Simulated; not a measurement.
# What DFT gives for In2Ag

```yaml
crystal:
  lattice:
    - [0.01614, -0.00119, 5.55718]
    - [3.37730, -3.36003, 2.78921]
    - [3.36990, 3.36878, -2.76942]
  atoms:
    - { symbol: Ag, position: [0.26176, 0.99632, 0.98793] }
    - { symbol: Ag, position: [0.75720, 0.99586, 0.00221] }
    - { symbol: In, position: [0.66226, 0.50249, 0.81186] }
    - { symbol: In, position: [0.18141, 0.17127, 0.52376] }
    - { symbol: In, position: [0.34591, 0.49466, 0.18095] }
    - { symbol: In, position: [0.82877, 0.82634, 0.51193] }
```

Level: r2SCAN, no spin polarisation; 500 eV; 4×4×4 (shifted by 0, 0.5, 0.5 steps) mesh; cold occupations (width 0.0356 eV); the program, fixed geometry.

Is it stable against the elements?

-0.01 eV an atom against the elements' usual phases (free molecules for gases, crystals otherwise, with no correction for O₂ or N₂), too near zero to call. Relaxing would lower it.

Is there a gap?

It is a metal, with about 2.1 states/eV a cell as the mean within 0.25 eV of the Fermi level, mostly In p (68 %) and In s (17 %).

Describe some of the short contacts.

Ag–In at 2.71 Å: least valence density 0.31 e/Å³ and ELF 0.25 there. Ag–Ag at 2.71 Å: least valence density 0.30 e/Å³ and ELF 0.17 there. In–In at 3.01 Å: least valence density 0.23 e/Å³ and ELF 0.47 there. Both are smooth PAW fields, read partly inside the augmentation spheres.

Where is the largest force?

The largest is on In4: 1.10 eV/Å, components (-0.32, -1.05, 0.00). It makes 150° with the line to a nearest neighbour, Ag1 at 2.71 Å, pointing away from it.

What does the stress say?

The pressure is 5.3 GPa (compression positive), so with the atoms held at these fractions the cell would first expand; the forces are large, so a full relaxation may end otherwise. The principal stresses 3.9, 5.6, 6.5 GPa differ, so its shape would change too.

Origin: a known structure type with other elements, at an estimated volume, so it need not be a known compound. Caveats: the k mesh is coarse if the cell is a metal.

Cost: the run behind this (6 atoms in its input) took 77 s of wall time on one thread (processor not recorded). The program was a development build.
